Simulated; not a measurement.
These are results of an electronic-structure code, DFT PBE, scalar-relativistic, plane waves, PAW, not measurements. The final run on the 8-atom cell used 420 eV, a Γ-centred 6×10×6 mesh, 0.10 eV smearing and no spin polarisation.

Formation energies are uncorrected and refer to the elements' standard structures at the same level.

Q: Suggest a trial structure for an orthorhombic metal made of In, S and Te, with a formation energy near −0.31 eV/atom and about 28 Å³ per atom, in a cell of 8 atoms.

A: In2TeS, space group Pmma (No. 51). In on a site of symmetry mm2 is surrounded by 1 S at 2.58 Å and 4 Te at 3.02 Å; In on a site of symmetry 2/m is surrounded by 4 S at 2.98 Å and 2 Te at 3.20 Å; Te has 6 In at 3.02–3.20 Å; S has 1 In at 2.58 Å and 4 In at 2.98 Å.

```
In Te S
1.0
     8.39320    0.00000    0.00000
     0.00000    4.23250    0.00000
     0.00000    0.00000    6.40595
In Te S
4 2 2
Direct
  0.25000 0.50000 0.07982
  0.75000 0.50000 0.92018
  0.00000 0.00000 0.50000
  0.50000 0.00000 0.50000
  0.50000 0.00000 0.00000
  0.00000 0.00000 0.00000
  0.25000 0.50000 0.48307
  0.75000 0.50000 0.51693
```

| Item | Value |
| --- | --- |
| Volume per atom | 28.45 Å³ |
| Density | 5.68 g/cm³ |
| Formation energy | −0.31 eV/atom |
| Gap on the 6×10×6 mesh of the 8-atom cell | 0 eV (a metal) |

The structure comes from a generated guess, relaxed at this level; another structure or a mixture of phases may lie lower. The answer needn't be unique; the calculation gave this one.

These runs have no spin–orbit coupling, which can matter for Te. The reference forms of S and Te are held partly by dispersion forces, which this level lacks. Symmetry constrained the relaxation, so the result can be a saddle point.

Wall times with 8 atoms in the input, where recorded: PBE single point, 3.7 s; PBE cell relaxation, 37 s. They ran on 4 threads of Intel Xeon Platinum 8259CL (Skylake/Cascade Lake). Launch command: `dft run input.yaml --threads 4 --pin off --max-ram 8192MiB --backend cpu --events-out ev --progress --plain --runs-dir out`. This isn't a like-for-like benchmark. The hosts were shared, and the program was a development build.
